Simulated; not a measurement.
An input (plane waves, PAW) for PbSe in the rocksalt structure that has something wrong with it:

```yaml
crystal:
  lattice:
    - [0.0, 3.1039764788, 3.1039764788]
    - [3.1039764788, 0.0, 3.1039764788]
    - [3.1039764788, 3.1039764788, 0.0]
  atoms:
    - { symbol: Pb, position: [0.5, 0.5, 0.5], spin: 2.0 }
    - { symbol: Se, position: [0.0, 0.0, 0.0] }
basis:
  ecutwfc: 420
  ecutrho_ratio: 4
kpoints:
  mp_grid: { grid: [10, 10, 10] }
hamiltonian:
  xc: pbe
scf:
  occupations: { method: gaussian, width: 0.05 }
  max_iter: 60
output:
  forces: true
  stress: true
```

Launched as:
```sh
dft run input.yaml --threads 4 --pin off --max-ram 7168MiB --backend cpu --events-out ev --progress --plain --runs-dir out
```

Task: What is wrong with it?

Result: A moment without spin polarisation. Against the sound input: magnetization: {"noncollinear": true, "spin_orbit": true} → null; crystal.atoms[0].spin: 2.0 (the cap on iterations is only a precaution).

What the program printed:

```
Error: inconsistent input (magnetization.spin_polarized): false but per-atom `spin:`, `per_species`, `initial_magnetization`, `magnetic_field`, or `spin_locking` is set
```

The input was refused before any iteration. It ran for 0.02 s on 4 threads of Arm Neoverse V2, on a shared host, peak memory 0.03 GiB. The run before the change (PBE with spin–orbit coupling, 420 eV, 10×10×10 mesh) gave:

```tsv
run	P (GPa)	gap on the mesh (eV)	cell moment (μB)	largest force component (eV/Å)
sound	0.0	0.07	0.00 (no moment typed)	0.000
```

The start was a prototype's sites filled with these elements; the Crystallography Open Database holds the compound in this structure.
